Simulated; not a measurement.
Structure: MgF2 in the fluorite structure, at its r2SCAN minimum. Space group Fm-3m (No. 225), cubic; conventional cell a = 4.923 Å, 9.94 Å³ an atom. Around Mg lie 8 F at 2.13 Å; around F lie 4 Mg at 2.13 Å.

3 runs of the program on this cell differ in the functional (and in the settings that go with it). Levels are in eV from each run's valence top; v1 is the last filled band, c1 the first empty one.

Run A, mean stress +0.9 GPa (compression positive):

| point | v5 | v3 | v1 | c1 | c2 | c3 |
| --- | --- | --- | --- | --- | --- | --- |
| Γ | -2.90 | -0.71 | -0.71 | 8.70 | 17.44 | 17.44 |
| X | -3.63 | -0.38 | 0.00 | 13.66 | 15.00 | 15.84 |
| U | -3.52 | -0.93 | -0.11 | 14.13 | 15.68 | 16.19 |
| L | -2.56 | -2.05 | -2.00 | 13.60 | 14.25 | 20.43 |
| W | -4.24 | -2.13 | -0.15 | 14.52 | 15.55 | 17.15 |

Run B, mean stress -1.1 GPa (compression positive):

| point | v5 | v3 | v1 | c1 | c2 | c3 |
| --- | --- | --- | --- | --- | --- | --- |
| Γ | -2.84 | -0.70 | -0.70 | 8.40 | 17.24 | 17.24 |
| X | -3.55 | -0.37 | 0.00 | 13.28 | 14.80 | 15.62 |
| U | -3.45 | -0.91 | -0.11 | 13.69 | 15.50 | 15.98 |
| L | -2.52 | -2.01 | -1.95 | 13.13 | 14.08 | 20.31 |
| W | -4.16 | -2.08 | -0.15 | 14.01 | 15.45 | 16.94 |

Run C, mean stress 0.0 GPa (compression positive):

| point | v5 | v3 | v1 | c1 | c2 | c3 |
| --- | --- | --- | --- | --- | --- | --- |
| Γ | -2.78 | -0.69 | -0.69 | 7.34 | 16.14 | 16.14 |
| X | -3.47 | -0.37 | 0.00 | 12.22 | 13.67 | 14.44 |
| U | -3.38 | -0.90 | -0.11 | 12.61 | 14.32 | 14.83 |
| L | -2.48 | -1.97 | -1.91 | 12.04 | 12.93 | 19.13 |
| W | -4.08 | -2.04 | -0.15 | 12.92 | 14.28 | 15.78 |

Problem. Match the runs to r2SCAN, r2SCANh, HSE06.

Solution. A is HSE06, B is r2SCANh, C is r2SCAN. In order of the gap: r2SCAN 7.34, r2SCANh 8.40, HSE06 8.70 eV. The stress vanishes for r2SCAN, which relaxed the cell.

(Calculated; spin-unpolarised; the phase may be known or hypothetical.)

The program warns that its thresholds are loose for a hybrid's stress.

The meshes of the hybrids are coarse, so their gaps aren't converged to the digits shown.

Timing: 6 timed runs behind this (inputs of 3 atoms) needed 1.1 to 27 s of wall time each (median 7.7 s), on 2 threads of Arm Neoverse V1. Among them: r2SCAN single point, 2.3 s; r2SCAN relaxation, 7.6 s; HSE06 single point, 24 s; r2SCANh single point, 27 s. Launch command: `dft run input.yaml --threads 2 --pin off --max-ram 2211MiB --backend cpu --events-out ev --progress --plain --runs-dir out`. This isn't a like-for-like benchmark. The hosts were shared, so the times are rough. The program was a development build.
